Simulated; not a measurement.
## How far is PAW off for PbI2?

```xyz
3
Lattice="0.0000 3.9825 3.9825 3.9825 0.0000 3.9825 3.9825 3.9825 0.0000" Properties=species:S:1:pos:R:3 pbc="T T T"
Pb    0.0000    0.0000    0.0000
I     1.9913    1.9913    1.9913
I     5.9738    5.9738    5.9738
```

Atom numbers follow the list: Pb1, I2, I3.

The structure comes from a relaxation in the same program, started in the fluorite type, and has space group Fm-3m. Whether it is a known phase or the ground state wasn't checked.

No spin–orbit coupling, which matters for the heavy atoms here.

All numbers are computed: DFT, PBE, PAW with the program's default frozen-core files, scalar-relativistic; DFT, PBE, all-electron LAPW, scalar-relativistic.

For PAW: a Γ-centred 10×10×10 k mesh, Fermi–Dirac smearing of 0.05 eV, cutoff 420 eV, no spin polarisation. LAPW targets a basis error of 1 meV/atom. The runs share mesh, smearing and spin set-up. Plane-wave (PAW) pressures include the program's estimate of the Pulay term.

Stress and pressure are positive in compression.

Levels count from the top of the valence band.

PAW results:

```
                      quantity     PAW
                pressure (GPa)    0.01
                 band gap (eV)   1.679
highest filled level at Γ (eV)  -1.156
  lowest empty level at Γ (eV)   1.964
highest filled level at W (eV)  -0.132
  lowest empty level at W (eV)   3.219
highest filled level at X (eV)   0.000
  lowest empty level at X (eV)   1.920
```

What does full-potential LAPW give for the same quantities?


```
                      quantity    LAPW
                pressure (GPa)    0.01
                 band gap (eV)   1.679
highest filled level at Γ (eV)  -1.156
  lowest empty level at Γ (eV)   1.964
highest filled level at W (eV)  -0.132
  lowest empty level at W (eV)   3.219
highest filled level at X (eV)   0.000
  lowest empty level at X (eV)   1.919
```

Run times: of two timed runs behind this (inputs of 3 atoms), the shorter needed 31 s of wall time and the longer 47 s, on one thread of Arm Neoverse V2. Launch command: `dft run input.yaml --threads 1 --pin off --max-ram 3072MiB --backend cpu --events-out ev --progress --plain --runs-dir out`. The hosts were shared, and the program was a development build.
